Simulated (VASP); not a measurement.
## A VASP 6.6.1 relaxation on Na$_{3}$Sb

INCAR

```
EDIFF = 1E-7
NELM = 93
NSW = 40
GGA = PE
NBANDS = 21
ENCUT = 600
LCHARG = .FALSE.
IBRION = 2
ISMEAR = -4
LWAVE = .FALSE.
SIGMA = 0.3
PREC = Accurate
EDIFFG = -5E-3
ISIF = 3
LREAL = .FALSE.
LASPH = .TRUE.
```

KPOINTS

```
KPOINTS created by Atomic Simulation Environment
0
Gamma
6 6 6
0 0 0
```

POSCAR

```
Na Sb
 1.0000000000000000
     0.0000000000000000    3.5757149691999999    3.5757149691999999
     3.5757149691999999    0.0000000000000000    3.5757149691999999
     3.5757149691999999    3.5757149691999999    0.0000000000000000
 Na  Sb
   3   1
Cartesian
  1.7878574845999999  1.7878574845999999  1.7878574845999999
  5.3635724537999998  5.3635724537999998  5.3635724537999998
  3.5757149691999999  3.5757149691999999  3.5757149691999999
  0.0000000000000000  0.0000000000000000  0.0000000000000000
```

The recommended PBE PAW datasets give the neutral cell 26 valence electrons.

Command

```
mpirun -np 1 vasp_std
```

OSZICAR

```
N       E                     dE             d eps       ncg     rms          rms(c)
DAV:   1     0.226082328506E+03    0.22608E+03   -0.14371E+04   672   0.142E+03
DAV:   2     0.466256601939E+01   -0.22142E+03   -0.21710E+03   692   0.385E+02
DAV:   3    -0.963442138199E+01   -0.14297E+02   -0.14196E+02   767   0.108E+02
DAV:   4    -0.996743612781E+01   -0.33301E+00   -0.33281E+00   787   0.161E+01
DAV:   5    -0.997723257055E+01   -0.97964E-02   -0.97961E-02   857   0.283E+00    0.303E+00
DAV:   6    -0.961624574553E+01    0.36099E+00   -0.50804E-01   781   0.643E+00    0.161E+00
DAV:   7    -0.953921092946E+01    0.77035E-01   -0.30109E-01   778   0.263E+00    0.743E-01
DAV:   8    -0.953635700077E+01    0.28539E-02   -0.19219E-02   700   0.124E+00    0.117E-01
DAV:   9    -0.953617902146E+01    0.17798E-03   -0.11996E-03   805   0.375E-01    0.417E-02
DAV:  10    -0.953618402358E+01   -0.50021E-05   -0.80020E-05   775   0.798E-02    0.345E-02
...
DAV:   1    -0.977470749690E+01   -0.35418E-01   -0.91446E-01   752   0.138E+01    0.122E+00
DAV:   2    -0.974982129446E+01    0.24886E-01   -0.29493E-02   768   0.233E+00    0.624E-01
DAV:   3    -0.974192978786E+01    0.78915E-02   -0.13936E-02   757   0.148E+00    0.782E-02
DAV:   4    -0.974151109764E+01    0.41869E-03   -0.43898E-04   682   0.267E-01    0.501E-02
DAV:   5    -0.974141435511E+01    0.96743E-04   -0.62183E-05   752   0.893E-02    0.128E-02
DAV:   6    -0.974141097525E+01    0.33799E-05   -0.52579E-06   815   0.280E-02    0.151E-03
DAV:   7    -0.974141083391E+01    0.14134E-06   -0.10715E-07   417   0.392E-03    0.499E-04
DAV:   8    -0.974141068424E+01    0.14967E-06   -0.37420E-08   356   0.241E-03    0.525E-04
DAV:   9    -0.974141067699E+01    0.72537E-08   -0.95357E-09   341   0.131E-03
   4 F= -.97414107E+01 E0= -.97414107E+01  d E =-.205228E+00
```

From OUTCAR

```
k-points           NKPTS =     16   k-points in BZ     NKDIM =     16   number of bands    NBANDS=     21

   NELECT =      26.0000    total number of electrons

   dimension x,y,z NGX =    40 NGY =   40 NGZ =   40
   dimension x,y,z NGXF=    80 NGYF=   80 NGZF=   80

  energy-cutoff  :      600.00
  volume of cell :      107.33
      direct lattice vectors                 reciprocal lattice vectors
     0.000000000  3.771926281  3.771926281    -0.132558264  0.132558264  0.132558264
     3.771926281 -0.000000000  3.771926281     0.132558264 -0.132558264  0.132558264
     3.771926281  3.771926281  0.000000000     0.132558264  0.132558264 -0.132558264

 k-points in reciprocal lattice and weights: KPOINTS created by Atomic Simulation Env
   0.00000000  0.00000000  0.00000000       0.005
   0.16666667  0.00000000  0.00000000       0.037
   0.33333333  0.00000000  0.00000000       0.037
   0.50000000  0.00000000  0.00000000       0.019
   0.16666667  0.16666667  0.00000000       0.028
   0.33333333  0.16666667  0.00000000       0.111
   0.50000000  0.16666667  0.00000000       0.111
  -0.33333333  0.16666667  0.00000000       0.111
   ...

 E-fermi :   2.3109

 k-point     1 :       0.0000    0.0000    0.0000
  band No.  band energies     occupation
      1     -22.5416      2.00000
      2     -22.5415      2.00000
      3     -22.5415      2.00000
      4     -21.6738      2.00000
      5     -21.6737      2.00000
      6     -21.6737      2.00000
      7     -21.6586      2.00000
      8     -21.6586      2.00000
      9     -21.6586      2.00000
     10      -5.8978      2.00000
     11       2.2171      2.00000
     12       2.2171      2.00000
     13       2.2171      2.00000
     14       2.5963      0.00000
     15       6.1008      0.00000
     16       6.1008      0.00000
     17       6.1008      0.00000
     18       7.7602      0.00000
     19       7.7602      0.00000
     20       8.1048      0.00000
     21       8.1048      0.00000

 k-point     2 :       0.1667    0.0000    0.0000
  band No.  band energies     occupation
      1     -22.5417      2.00000
      2     -22.5417      2.00000
      3     -22.5416      2.00000
      4     -21.6727      2.00000
      5     -21.6727      2.00000
      6     -21.6727      2.00000
      7     -21.6602      2.00000
      8     -21.6596      2.00000
      9     -21.6596      2.00000
     10      -5.8100      2.00000
     11       1.0379      2.00000
     12       2.1390      2.00000
     13       2.1390      2.00000
     14       3.6280      0.00000
     15       6.0800      0.00000
     16       6.2224      0.00000
     17       6.2224      0.00000
     18       7.0052      0.00000
     19       7.0052      0.00000
     20       7.8035      0.00000
     21       9.6016      0.00000

 ...

  Total       -0.0177912     -0.0177912     -0.0177912     -0.0000000     -0.0000000      0.0000000
  in kB       -0.2655812     -0.2655812     -0.2655812     -0.0000000     -0.0000000      0.0000000
  external PRESSURE =      -0.2655812 kB  Pullay stress =       0.0000000 kB

 POSITION                                       TOTAL-FORCE (eV/Angst)
 -----------------------------------------------------------------------------------
      1.88596      1.88596      1.88596         0.000000      0.000000      0.000000
      5.65789      5.65789      5.65789        -0.000000     -0.000000     -0.000000
      3.77193      3.77193      3.77193        -0.000000      0.000000     -0.000000
      0.00000      0.00000      0.00000        -0.000000      0.000000     -0.000000
 -----------------------------------------------------------------------------------
    total drift:                               -0.000000     -0.000000      0.000000

  FREE ENERGIE OF THE ION-ELECTRON SYSTEM (eV)
  ---------------------------------------------------
  free  energy   TOTEN  =        -9.7414106770 eV

  energy  without entropy=       -9.7414106770  energy(sigma->0) =       -9.74141068
```

```csv
ionic step,ΔE (meV/atom),volume (Å³),largest force (eV/Å),pressure (GPa),electronic steps
1,0.0,91.44,0.000,4.79,13
2,-44.1,100.78,0.000,1.51,9
3,-50.8,109.07,0.000,-0.36,9
4,-51.3,107.33,0.000,-0.03,9
```

It converged. Results: relaxed cell vector lengths 5.334, 5.334, 5.334 Å; relaxed cell volume 107.33 Å³.

 The volume moved far on the plane waves of the start cell, so a restart from CONTCAR is due.

On sound settings the PBE relaxation ends at 107.33 Å³.

The run took about 89 s on one core of a shared host (Intel Xeon Platinum 8488C) and held 0.26 GiB at most.
